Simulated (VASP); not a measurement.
# CsBr (Fm-3m) in VASP: single point with HSE06

Aim: the single point of CsBr with HSE06.

Program: VASP 6.6.1. These are calculated values, not measurements. Logs are shortened: lines on timing, memory, paths and dates and some standing lists are left out, and cuts for length are marked.

### 1 The crystal as given

Symmetry: Fm-3m, No. 225, cubic system. The conventional cell has a = 7.314 Å, b = 7.314 Å, c = 7.314 Å, α = 90.00°, β = 90.00°, γ = 90.00°. Cs (site symmetry m-3m) is surrounded by 6 Br at 3.66 Å. Br (site symmetry m-3m) has 6 Cs at 3.66 Å as nearest neighbours.

The cell was built by a generator and needn't be a form met in nature.

### 2 Single point, HSE06

POSCAR reads:

```
CsBr
1.0
    0.0000000000      3.6569616476      3.6569616476
    3.6569616476      0.0000000000      3.6569616476
    3.6569616476      3.6569616476      0.0000000000
Cs Br
1 1
Direct
    0.0000000000      0.0000000000      0.0000000000
    0.5000000000      0.5000000000      0.5000000000
```

INCAR.step1 reads:

```
  PREC = Accurate
  ENCUT = 520
  EDIFF = 1E-5
  ISMEAR = 0
  SIGMA = 0.01
  LREAL = False
  LASPH = True
  NELM = 100
  ALGO = Normal
  ISIF = 2
  LWAVE = True
  LCHARG = False
  GGA = PE
  NBANDS = 15
```

INCAR.step2 reads:

```
  PREC = Accurate
  ENCUT = 520
  EDIFF = 1E-6
  ISMEAR = 0
  SIGMA = 0.01
  LREAL = False
  LASPH = True
  NELM = 100
  ALGO = Normal
  ISIF = 2
  LWAVE = False
  LCHARG = False
  GGA = PE
  LHFCALC = True
  HFSCREEN = 0.2079
  PRECFOCK = Normal
  ISTART = 1
  NBANDS = 15
```

KPOINTS reads:

```
regular mesh
0
Gamma
  4 4 4
```

Potentials or basis: VASP PAW PBE potentials, release 64 (Cs_sv, Br).

Launch:

```
> cat potpaw_PBE.64/Cs_sv/POTCAR potpaw_PBE.64/Br/POTCAR > POTCAR
> cp INCAR.step1 INCAR
> mpirun -np 1 vasp_std > vasp.out
> cp INCAR.step2 INCAR
> mpirun -np 1 vasp_std > vasp.out
```

OUTCAR:

```text
PREC = Accurate
   ENCUT = 520
   EDIFF = 1E-6
   ISMEAR = 0
   LREAL = False
   LASPH = True
   NELM = 100
   ISIF = 2
   GGA = PE
   LHFCALC = True
   HFSCREEN = 0.2079
   PRECFOCK = Normal
   ISTART = 1

 ion  position               nearest neighbor table
   1  0.000  0.000  0.000-
   2  0.500  0.500  0.500-

  LATTYP: Found a face centered cubic cell.
 ALAT       =     7.3139232952

  Lattice vectors:

 A1 = (   0.0000000000,   3.6569616476,   3.6569616476)
 A2 = (   3.6569616476,   0.0000000000,   3.6569616476)
 A3 = (   3.6569616476,   3.6569616476,   0.0000000000)

Analysis of symmetry for initial positions (statically):
=====================================================================
 Subroutine PRICEL returns:
 Original cell was already a primitive cell.

 Routine SETGRP: Setting up the symmetry group for a
 face centered cubic supercell.

 Subroutine GETGRP returns: Found 48 space group operations
 (whereof 48 operations were pure point group operations)
 out of a pool of 48 trial point group operations.

The static configuration has the point symmetry O_h .

Analysis of symmetry for dynamics (positions and initial velocities):
=====================================================================
 Subroutine PRICEL returns:
 Original cell was already a primitive cell.

 Routine SETGRP: Setting up the symmetry group for a
 face centered cubic supercell.

 Subroutine GETGRP returns: Found 48 space group operations
 (whereof 48 operations were pure point group operations)
 out of a pool of 48 trial point group operations.

The dynamic configuration has the point symmetry O_h .

 Subroutine INISYM returns: Found 48 space group operations
 (whereof 48 operations are pure point group operations),
 and found     1 'primitive' translations

----------------------------------------------------------------------------------------

                                     Primitive cell

  volume of cell :      97.8118

  direct lattice vectors                    reciprocal lattice vectors
     0.000000000  3.656961648  3.656961648    -0.136725525  0.136725525  0.136725525
     3.656961648  0.000000000  3.656961648     0.136725525 -0.136725525  0.136725525
     3.656961648  3.656961648  0.000000000     0.136725525  0.136725525 -0.136725525

  length of vectors
     5.171724759  5.171724759  5.171724759     0.236815555  0.236815555  0.236815555

  position of ions in fractional coordinates (direct lattice)
     0.000000000  0.000000000  0.000000000
     0.500000000  0.500000000  0.500000000

  ion indices of the primitive-cell ions
   primitive index   ion index
                 1           1
                 2           2

----------------------------------------------------------------------------------------

 KPOINTS: regular mesh

Automatic generation of k-mesh.
 Grid dimensions read from file:
 generate k-points for:    4    4    4

 Generating k-lattice:

  Cartesian coordinates                     Fractional coordinates (reciprocal lattice)
    -0.034181381  0.034181381  0.034181381     0.250000000  0.000000000  0.000000000
     0.034181381 -0.034181381  0.034181381     0.000000000  0.250000000  0.000000000
     0.034181381  0.034181381 -0.034181381     0.000000000  0.000000000  0.250000000

  Length of vectors
     0.059203889  0.059203889  0.059203889

  Shift w.r.t. Gamma in fractional coordinates (k-lattice)
     0.000000000  0.000000000  0.000000000

 Subroutine IBZKPT returns following result:
 ===========================================

 Found      8 irreducible k-points:

 Following reciprocal coordinates:
            Coordinates               Weight
  0.000000  0.000000  0.000000      1.000000
  0.250000  0.000000  0.000000      8.000000
  0.500000  0.000000  0.000000      4.000000
  0.250000  0.250000  0.000000      6.000000
  0.500000  0.250000  0.000000     24.000000
 -0.250000  0.250000  0.000000     12.000000
  0.500000  0.500000  0.000000      3.000000
 -0.250000  0.500000  0.250000      6.000000
   k-points           NKPTS =      8   k-points in BZ     NKDIM =     64   number of bands    NBANDS=     15
   number of dos      NEDOS =    301   number of ions     NIONS =      2
   total plane-waves  NPLWV =  64000
   dimension x,y,z NGX =    40 NGY =   40 NGZ =   40
   dimension x,y,z NGXF=    80 NGYF=   80 NGZF=   80
   ions per type =               1   1
   NGX,Y,Z   is equivalent  to a cutoff of  12.86, 12.86, 12.86 a.u.
   NGXF,Y,Z  is equivalent  to a cutoff of  25.72, 25.72, 25.72 a.u.
 SYSTEM =  unknown system
   PREC   = accura    normal or accurate (medium, high low for compatibility)
   ISTART =      1    job   : 0-new  1-cont  2-samecut
   ICHARG =      0    charge: 1-file 2-atom 10-const
   ISPIN  =      1    spin polarized calculation?
   LNONCOLLINEAR =      F non collinear calculations
   LSORBIT =      F    spin-orbit coupling
   LASPH  =      T    aspherical Exc in radial PAW
   ENCUT  =  520.0 eV  38.22 Ry    6.18 a.u.   9.62  9.62  9.62*2*pi/ulx,y,z
   NELM   =    100;   NELMIN=  2; NELMDL=  0     # of ELM steps
   EDIFF  = 0.1E-05   stopping-criterion for ELM
   LREAL  =      F    real-space projection
   EDIFFG = 0.1E-04   stopping-criterion for IOM
   NSW    =      0    number of steps for IOM
   IBRION =     -1    ionic relax: 0-MD 1-quasi-New 2-CG
   NFREE  =      0    steps in history (QN), initial steepest desc. (CG)
   ISIF   =      2    stress and relaxation
   ISYM   =      3    0-nonsym 1-usesym 2-fastsym
   POTIM  = 0.5000    time-step for ionic-motion
   TEBEG  =    0.0;   TEEND  =   0.0 temperature during run
   PSTRESS=    0.0 pullay stress
   NELECT =      16.0000    total number of electrons
   NUPDOWN=      -1.0000    fix difference up-down
   EMIN   =  10.00;   EMAX   =-10.00  energy-range for DOS
   EFERMI =   0.00;   METHOD = LEGACY
   ISMEAR =     0;   SIGMA  =   0.01  broadening in eV -4-tet -1-fermi 0-gaus
   EFERMI_NEDOS =   21; number of points for ismear=-14 and -15
   IALGO  =     38    algorithm
   IMIX   =      1    mixing-type and parameters
     AMIX     =   0.40;   BMIX     =  1.00
     AMIX_MAG =   1.60;   BMIX_MAG =  1.00
  volume/ion in A,a.u.               =      48.91       330.03
  Fermi-wavevector in a.u.,A,eV,Ry     =   0.895333  1.691933 10.906710  0.801621
  Thomas-Fermi vector in A             =   2.017651
   LORBIT       =      0    0 simple, 1 ext, 2 COOP (PROOUT), +10 PAW based schemes
   GGA     = PE    functional components
   LHFCALC =     T    Hartree Fock is set to
   PRECFOCK=normal    Normal, Fast or Accurate (Low or Medium for compatibility)
   ENCUT4O =  -1.0   cutoff for four orbital integrals eV
   NKREDX  =     1    reduce k-point grid by
   NKREDY  =     1    reduce k-point grid by
   NKREDZ  =     1    reduce k-point grid by
   AEXX    =    0.2500 exact exchange contribution
   HFSCREEN=    0.2079 screening length (either q_TF or 0.3 A-1)
   HFSCREENC=   0.2079 screening length for correlation (either q_TF or 0.3 A-1)
   ENCUTFOCK=  -1.0 apply spherical cutoff to Coloumb kernel
   IVDW    =     0    specifies the selected vdW correction
   LEPSILON=     F    determine dielectric tensor
   LRPA    =     F    only Hartree local field effects (RPA)
 non-spin polarized calculation
 Gauss-broadening in eV      SIGMA  =   0.01
  energy-cutoff  :      520.00
  volume of cell :       97.81
 maximum number of plane-waves:      2685
 NGX is ok and might be reduce to    40
  NGX = 30; NGY = 30; NGZ = 30

 number of electron      15.9999998 magnetization

 Free energy of the ion-electron system (eV)
  ---------------------------------------------------
  ext. energy  EPLUGINS =         0.00000000
  ---------------------------------------------------
  free energy    TOTEN  =        -7.06916281 eV

  energy without entropy =       -7.06916281  energy(sigma->0) =       -7.06916281

 E-fermi :  -2.3362     XC(G=0):  -5.8961

 val. band max:       -2.4509744665   @ k =   0.0000   0.0000   0.0000
 cond. band min:       3.0068067950   @ k =   0.0000   0.0000   0.0000
 fundamental gap:      5.4577812616
 Fermi energy:        -2.3361799777

 k-point     1 :       0.0000    0.0000    0.0000
  band No.  band energies     occupation
      1     -23.1165      2.00000
      2     -15.4902      2.00000
      3      -8.8737      2.00000
      4      -8.8737      2.00000
      5      -8.8737      2.00000
      6      -2.4510      2.00000
      7      -2.4510      2.00000
      8      -2.4510      2.00000
      9       3.0068      0.00000
     10       5.2226      0.00000
     11       5.2226      0.00000
     12       5.2226      0.00000
     13       6.0560      0.00000
     14       6.0560      0.00000
     15       8.6494      0.00000

 k-point     2 :       0.2500    0.0000    0.0000
  band No.  band energies     occupation
      1     -23.1053      2.00000
      2     -15.5099      2.00000
      3      -8.8959      2.00000
      4      -8.8744      2.00000
      5      -8.8744      2.00000
      6      -2.8414      2.00000
      7      -2.6362      2.00000
      8      -2.6362      2.00000
      9       4.1826      0.00000
     10       5.1262      0.00000
     11       5.8793      0.00000
     12       5.8793      0.00000
     13       6.9298      0.00000
     14       6.9298      0.00000
     15      10.2000      0.00000

 k-point     3 :       0.5000    0.0000    0.0000
  band No.  band energies     occupation
      1     -23.0941      2.00000
      2     -15.5296      2.00000
      3      -8.9185      2.00000
      4      -8.8748      2.00000
      5      -8.8748      2.00000
      6      -3.1619      2.00000
      7      -2.8081      2.00000
      8      -2.8081      2.00000
      9       5.4523      0.00000
     10       5.5752      0.00000
     11       7.0414      0.00000
     12       7.0414      0.00000
     13       8.6465      0.00000
     14       8.6714      0.00000
     15       8.8322      0.00000

 k-point     4 :       0.2500    0.2500    0.0000
  band No.  band energies     occupation
      1     -23.1021      2.00000
      2     -15.5017      2.00000
      3      -8.9346      2.00000
      4      -8.9346      2.00000
      5      -8.9089      2.00000
      6      -2.9135      2.00000
      7      -2.4830      2.00000
      8      -2.4830      2.00000
      9       4.1730      0.00000
     10       4.3108      0.00000
     11       6.4752      0.00000
     12       6.5660      0.00000
     13       6.5660      0.00000
     14       7.5786      0.00000
     15      10.4950      0.00000

 k-point     5 :       0.5000    0.2500    0.0000
  band No.  band energies     occupation
      1     -23.0915      2.00000
      2     -15.5065      2.00000
      3      -9.0397      2.00000
      4      -8.9516      2.00000
      5      -8.9369      2.00000
      6      -2.8428      2.00000
      7      -2.6733      2.00000
      8      -2.6451      2.00000
      9       4.5647      0.00000
     10       5.5646      0.00000
     11       6.8472      0.00000
     12       7.3863      0.00000
     13       7.7821      0.00000
     14       7.8652      0.00000
     15       8.5823      0.00000

 k-point     6 :      -0.2500    0.2500    0.0000
  band No.  band energies     occupation
      1     -23.0947      2.00000
      2     -15.5147      2.00000
      3      -9.0115      2.00000
      4      -8.9061      2.00000
      5      -8.8764      2.00000
      6      -3.0265      2.00000
      7      -2.7900      2.00000
      8      -2.5357      2.00000
      9       5.0800      0.00000
     10       5.1883      0.00000
     11       6.4330      0.00000
     12       6.5564      0.00000
     13       7.7763      0.00000
     14       8.3878      0.00000
     15       8.8330      0.00000

 k-point     7 :       0.5000    0.5000    0.0000
  band No.  band energies     occupation
      1     -23.0888      2.00000
      2     -15.4832      2.00000
      3      -9.1802      2.00000
      4      -8.9966      2.00000
      5      -8.9966      2.00000
      6      -2.5723      2.00000
      7      -2.4808      2.00000
      8      -2.4808      2.00000
      9       3.7462      0.00000
     10       5.4751      0.00000
     11       7.0305      0.00000
     12       7.3372      0.00000
     13       7.5643      0.00000
     14       8.3728      0.00000
     15       8.3728      0.00000

 k-point     8 :      -0.2500    0.5000    0.2500
  band No.  band energies     occupation
      1     -23.0883      2.00000
      2     -15.4979      2.00000
      3      -9.0888      2.00000
      4      -9.0887      2.00000
      5      -8.8773      2.00000
      6      -2.8678      2.00000
      7      -2.5489      2.00000
      8      -2.5489      2.00000
      9       5.1038      0.00000
     10       5.1038      0.00000
     11       6.2636      0.00000
     12       7.0092      0.00000
     13       8.4022      0.00000
     14       8.4680      0.00000
     15       9.6970      0.00000

------------------------ aborting loop because EDIFF is reached ----------------------------------------

  FORCE on cell =-STRESS in cart. coord.  units (eV):
  Direction    XX          YY          ZZ          XY          YZ          ZX
  --------------------------------------------------------------------------------------
  -------------------------------------------------------------------------------------
  Total        0.1034902      0.1034902      0.1034902      0.0000000      0.0000000      0.0000000
  in kB        1.6951914      1.6951914      1.6951914      0.0000000      0.0000000      0.0000000
  external PRESSURE =       1.6951914 kB  Pullay stress =       0.0000000 kB

 VOLUME and BASIS-vectors are now :
 -----------------------------------------------------------------------------
  energy-cutoff  :      520.00
  volume of cell :       97.81
      direct lattice vectors                 reciprocal lattice vectors
     0.000000000  3.656961648  3.656961648    -0.136725525  0.136725525  0.136725525
     3.656961648  0.000000000  3.656961648     0.136725525 -0.136725525  0.136725525
     3.656961648  3.656961648  0.000000000     0.136725525  0.136725525 -0.136725525

 POSITION                                       TOTAL-FORCE (eV/Angst)
 -----------------------------------------------------------------------------------
      0.00000      0.00000      0.00000        -0.000000      0.000000      0.000000
      3.65696      3.65696      3.65696         0.000000     -0.000000     -0.000000
 -----------------------------------------------------------------------------------
    total drift:                               -0.000009     -0.000012     -0.000008

  FREE ENERGIE OF THE ION-ELECTRON SYSTEM (eV)
  ---------------------------------------------------
  free  energy   TOTEN  =        -7.0691628084 eV

  energy  without entropy=       -7.0691628084  energy(sigma->0) =       -7.06916281
```

Wall time 6.3 min (1 thread of Intel Xeon 6975P-C (Granite Rapids), shared host); peak memory 0.36 GiB.

What came out:

| Quantity | Value |
| --- | --- |
| Free energy | -7.0692 eV |
| Pressure | 0.2 GPa |
| Band gap on the k mesh | 5.46 eV, direct |

Levels at points of the mesh, in eV from the valence-band top:
```
           k point  band 5  band 6  band 7  band 8  band 9  band 10  band 11  band 12
(0.00, 0.00, 0.00)   -6.42    0.00    0.00    0.00    5.46     7.67     7.67     7.67
(0.50, 0.00, 0.00)   -6.42   -0.71   -0.36   -0.36    7.90     8.03     9.49     9.49
(0.50, 0.50, 0.00)   -6.55   -0.12   -0.03   -0.03    6.20     7.93     9.48     9.79
```

Caveat: the PAW data sets were made with another functional, which shifts forces and pressure a little; spin-orbit coupling is left out, which moves the levels of the heavy elements.
